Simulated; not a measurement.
**Two states of LiCrF$_{2}$**

```
Cr Li F
1.0
     5.81867   -1.54822    2.56068
     0.76943   -2.89173    0.00000
    -5.81867   -1.54822    2.56068
Cr Li F
2 2 4
Direct
  0.00000 0.00000 0.00000
  0.50000 0.00000 0.50000
  0.00000 0.00000 0.50000
  0.50000 0.00000 0.00000
  0.02800 0.47200 0.23600
  0.52800 0.47200 0.73600
  0.47200 0.52800 0.26400
  0.97200 0.52800 0.76400
```

Method: r2SCAN; PAW, plane waves to 500 eV, 4×8×4 Γ-centred mesh, fermi-dirac occupations (width 0.0541 eV), atoms fixed.

State A: Cr1 down, Cr2 up (collinear spin). State B: Cr1 up, Cr2 up (collinear spin).

Problem. Compare the two self-consistent states.

Solution. State A is lower by 24.8 meV an atom at zero smearing; in free energy at this smearing B lies +25.5 meV an atom from A.

| state | free energy (meV/atom) | largest moment in a small sphere (μB) | net moment (μB/cell) | gap on mesh (eV) | pressure (GPa) | largest force (eV/Å) |
| --- | --- | --- | --- | --- | --- | --- |
| A | 0.0 | 3.49 | 0.00 | metal | 22.7 | 2.56 |
| B | 25.5 | 3.53 | 9.76 | metal | 24.3 | 2.33 |

Origin: a known structure type with other elements, at an estimated volume, so it need not be a known compound. Caveats: semilocal functionals often miss the gap of such magnets; the k mesh is coarse if the cell is a metal; atoms or cell far from equilibrium.

Cost: of two timed runs behind this (inputs of 8 atoms), the shorter took 5.7 min of wall time and the longer 7.1 min, on one thread (processor not recorded). The program was a development build.
